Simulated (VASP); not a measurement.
Crystal: NdN.

```
CELL_PARAMETERS angstrom
0.00000 2.56600 2.56600
2.56600 0.00000 2.56600
2.56600 2.56600 0.00000
ATOMIC_POSITIONS crystal
Nd 0.50000 0.50000 0.50000
N 0.00000 0.00000 0.00000
```

The cell comes from a database or a generator and needn't be the stable form of this composition.

Base run:

```yaml
Program: VASP 6.6.1
Functional: r2SCAN
Potentials_or_basis: VASP PAW PBE potentials, release 64 (Nd, N)
Cutoff: 520 eV
k_mesh: 6 × 6 × 6
Occupations: gaussian, width 0.05 eV
Spin: collinear spin, ferromagnetic start
Starting_moments: "[3.0, 0.0] μB"
Hubbard_terms: Nd f U = 3 eV
```

Its results: pressure 0.1 GPa; site moments Nd +2.72; N -0.09 μB.

**Question.** The run is repeated on the same cell with these changes: fixed moment from none to 1 μB. What comes out?

**Answer.** Pressure -1.9 GPa; site moments Nd +1.00; N -0.15 μB.

Caveats: the magnetic or orbital state may not be the lowest; the PAW data sets were made with another functional, which shifts forces and pressure a little; the moment is held away from its start (some runs); the total moment is fixed, so each spin has its own Fermi level (some runs).

Of two timed runs behind this (r2SCAN+U single point; inputs of 2 atoms), the shorter took 4.4 min of wall time and the longer 5.9 min, on one MPI rank of Intel Xeon Platinum 8375C (Ice Lake). Launch command: `mpirun -np 1 vasp_std > vasp.out`. The hosts were shared, so the times are rough.
